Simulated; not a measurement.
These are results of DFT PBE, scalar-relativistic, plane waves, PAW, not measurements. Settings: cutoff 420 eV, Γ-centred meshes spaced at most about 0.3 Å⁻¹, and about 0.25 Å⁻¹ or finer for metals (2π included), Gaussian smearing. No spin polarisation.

These are static total energies at zero pressure.

Compare these two cells of Sn2TeAs4, each relaxed at this level.

A. Space group Fmm2 (No. 42), orthorhombic, a = 7.855 Å, b = 7.936 Å, c = 15.621 Å. Around Sn lie 4 As at 2.67–2.70 Å; Te is surrounded by 2 As at 2.66 Å; around As on its first site lie 1 As at 2.48 Å and 2 Sn at 2.70 Å; As on its second site has 1 Te at 2.66 Å, 2 Sn at 2.67 Å and 1 As at 3.08 Å.

B. Space group I4/mmm (No. 139), tetragonal, a = 6.834 Å, c = 9.013 Å. Around Sn lie 4 As at 2.81 Å and 4 Te at 4.09 Å; Te has 8 As at 3.81 Å and 8 Sn at 4.09 Å (long against the sum of covalent radii); As is surrounded by 2 As at 2.45 Å, 2 Sn at 2.81 Å, 2 As at 3.37–3.47 Å and 2 Te at 3.81 Å.

Question: Which is lower in energy, and by how much?

Answer: A is lower, by 107 meV/atom. A has space group Fmm2 (No. 42), 34.8 Å³/atom and a gap of 0.12 eV on its mesh; B has space group I4/mmm (No. 139), 30.1 Å³/atom and no gap. Counting As atoms around Sn and Te (those within 1.25 times the shortest such distance or 1.15 times the sum of covalent radii, 1.27 where that leaves under three; the shortest distance is added where it exceeds 1.18 times the sum of covalent radii), A has Sn 4, Te 2 and B has Sn 4, Te 8 from 3.8 Å. A holds As–As pairs (shortest 2.48 Å); B holds As–As units of three or more atoms (shortest 2.45 Å). Even the lower one lies +0.04 eV/atom against the reference forms of the elements (uncorrected), so neither is stable at this level. Origin: A, invented, then shaken at random and relaxed again; B, invented.

Weakly bound directions are ill-defined at this level, which has no dispersion term (Fmm2), and this can change margins and order among such cells. Spin–orbit coupling, which can matter for Te, is left out. Kohn–Sham gaps at this level usually fall short of measured ones. The missing spin–orbit coupling can work the other way here. Cells relaxed within their symmetry can be saddle points.
